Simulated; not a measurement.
**Is this TaSeS structure stable?**

The structure comes from a generated guess, relaxed at this level; another structure or a mixture of phases may lie lower.

Computed with DFT PBE, scalar-relativistic, plane waves, PAW. The final run on the 3-atom cell used 420 eV, a Γ-centred 18×18×1 mesh, 0.10 eV smearing and no spin polarisation.

This is a two-dimensional sheet: the third axis spans vacuum and isn't periodic.

```
Ta Se S
1.0
     3.44016    0.00000    0.00000
    -1.72008    2.97926    0.00000
     0.00000    0.00000   29.78516
Ta Se S
1 1 1
Direct
  0.00000 0.00000 0.28203
  0.66667 0.33333 0.33893
  0.33333 0.66667 0.23215
```

The zero of energy is the elements' standard structures at the same level; no fitted shifts are applied.

**Question.** These tests were run: energy against the elements; phonons at Γ. What do they show?

**Answer.**

```csv
test,result
energy against the elements,−0.91 eV/atom
phonons at Γ,lowest optical mode 138 cm⁻¹
```

It fails none of these tests. Other phases of the system weren't compared here, so this isn't yet thermodynamic stability. Phonons away from Γ weren't computed.

These runs have no spin–orbit coupling, which can matter for Ta. An odd number of electrons in the primitive cell allows no gap without spin; a larger cell or a magnetic state could open one. The reference forms of S and Se are held partly by dispersion forces, which this level lacks. The run for the phonons used an 18×18×1 k mesh and Fermi–Dirac smearing of 0.15 eV.

Wall times, where recorded: PBE single point (3 runs, 3 atoms), 6.5 to 32 s each; PBE cell relaxation (3 atoms), 98 s; PBE phonon run, 11 min. They ran on one thread of Intel Xeon Platinum 8259CL (Skylake/Cascade Lake). Launch command: `dft run input.yaml --threads 1 --pin off --max-ram 3072MiB --backend cpu --events-out ev --progress --plain --runs-dir out`. Each time covers all that its run computed. The hosts were shared with other jobs. The program was a development build.
